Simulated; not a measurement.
# Relaxing PRu in the zincblende type

First guess:

```yaml
crystal:
  lattice:
    - [0.00000, 2.74006, 2.74006]
    - [2.74006, 0.00000, 2.74006]
    - [2.74006, 2.74006, 0.00000]
  atoms:
    - { symbol: Ru, position: [0.00000, 0.00000, 0.00000] }
    - { symbol: P, position: [0.25000, 0.25000, 0.25000] }
```

All numbers below come from DFT, PBE, PAW with the program's default frozen-core files, scalar-relativistic.

Cell and atoms relax within the symmetry of the start on a 13×13×13 k mesh with 0.05 eV Fermi–Dirac smearing.

The start is built from a prototype, known or not as a phase of this compound; the cutoff is 420 eV.

Spin polarisation is left out, and whether a magnetic state lies lower isn't shown here.

(1) What is the pressure of the first guess?

(2) What does it relax to?

(3) How much energy does the relaxation release?

Answers

(1) -16.57 GPa.

(2) a = 5.211 Å, b = 5.211 Å, c = 5.211 Å, α = 90.00°, β = 90.00°, γ = 90.00° (conventional cell), 17.68 Å³ per atom:
```xyz
2
Lattice="0.0000 2.6053 2.6053 2.6053 0.0000 2.6053 2.6053 2.6053 0.0000" Properties=species:S:1:pos:R:3 pbc="T T T"
Ru    0.0000    0.0000    0.0000
P     1.3026    1.3026    1.3026
```

(3) 172 meV/atom.

The run behind this (2 atoms in its input) needed 15 s (wall time) on one thread (processor not recorded). The program was a development build.
